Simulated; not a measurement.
Level of theory: DFT PBE, scalar-relativistic, plane waves, PAW. All cells share a 420 eV cutoff and Γ-centred k meshes spaced about 0.3 Å⁻¹ or finer (0.25 for metals, 2π included). No spin polarisation.

These are static total energies at zero pressure.

Compare these two cells of Ba2SrP2, each relaxed at this level.

A.

```cif
data_structure
_symmetry_space_group_name_H-M 'P-4m2'
_symmetry_Int_Tables_number 115
_cell_length_a 4.5379
_cell_length_b 4.5379
_cell_length_c 8.4616
_cell_angle_alpha 90.000
_cell_angle_beta 90.000
_cell_angle_gamma 90.000
_cell_volume 174.24
loop_
_atom_site_label
_atom_site_type_symbol
_atom_site_symmetry_multiplicity
_atom_site_Wyckoff_symbol
_atom_site_fract_x
_atom_site_fract_y
_atom_site_fract_z
_atom_site_occupancy
Ba1 Ba 2 g 0.50000 0.00000 0.64626 1
Sr1 Sr 1 a 0.00000 0.00000 0.00000 1
P1 P 2 g 0.50000 0.00000 0.25432 1
```

B.

```cif
data_structure
_symmetry_space_group_name_H-M 'P-3m1'
_symmetry_Int_Tables_number 164
_cell_length_a 5.3225
_cell_length_b 5.3225
_cell_length_c 7.0046
_cell_angle_alpha 90.000
_cell_angle_beta 90.000
_cell_angle_gamma 120.000
_cell_volume 171.85
loop_
_atom_site_label
_atom_site_type_symbol
_atom_site_symmetry_multiplicity
_atom_site_Wyckoff_symbol
_atom_site_fract_x
_atom_site_fract_y
_atom_site_fract_z
_atom_site_occupancy
Ba1 Ba 2 d 0.33333 0.66667 0.69429 1
Sr1 Sr 1 a 0.00000 0.00000 0.00000 1
P1 P 2 d 0.66667 0.33333 0.79386 1
```

Question: Which form is favoured at zero pressure, and by what margin per atom?

Answer: B is lower, by 27 meV/atom. A has space group P-4m2 (No. 115), 34.8 Å³/atom and a gap of 0.23 eV on its mesh; B has space group P-3m1 (No. 164), 34.4 Å³/atom and a gap of 0.55 eV. Counting P atoms around Ba and Sr (those within 1.25 times the shortest such distance or 1.15 times the sum of covalent radii), A has Ba 5, Sr 4 and B has Ba 5, Sr 6. Both come from trial cells of a structure search, whose lowest cell (P3m1, 36.1 Å³/atom) lies 31 meV/atom below the lower of the two.

Kohn–Sham gaps at this level usually fall short of measured ones. Small gaps are read on the mesh alone, and bands can cross between its points. With atoms moved at random, B (by 23 meV/atom) fell into a lower structure. A had no clear such test and can be a saddle point. Some types were kept out of the candidates beforehand, so the set may lack a known form.

Run times: 3 of the runs behind this (PBE cell relaxation; inputs of 5 atoms) needed 16 to 30 s of wall time each, on one thread of AMD EPYC 9R45 (Zen 5). Launch command: `dft run input.yaml --threads 1 --pin off --max-ram 2560MiB --backend cpu --events-out ev --progress --plain --runs-dir out`. The hosts were shared, so the times are rough. The program was a development build.
